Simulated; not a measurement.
## One slab under several functionals: diamond Si (111), 6 layers

All-electron LAPW, scalar-relativistic, no spin–orbit coupling; no spin polarisation. Each functional has its own bulk lattice constant and relaxed 1×1 slab, with 16 to 20 Å of vacuum and a dipole correction.

```tsv
functional	area (Å²)	γ (J/m²)	Φ (eV)	Δd12 (%)
LDA	12.64	?	4.98	-14.0
PBEsol	12.78	1.59	4.84	-13.7
PBE	12.96	1.48	4.81	-13.6
r²SCAN	12.83	1.68	?	-15.1
```

Question: Fill in "γ (J/m²)" for the row "LDA".

Answer: 1.65.

Question: Fill in "Φ (eV)" for the row "r²SCAN".

Answer: 4.93.

Run times: 12 timed runs behind this (inputs of 6 atoms) took 12 to 93 s of wall time each (median 31 s), on 2 threads of various Arm Neoverse and Intel Xeon processors. The hosts were shared, and the program was a development build.
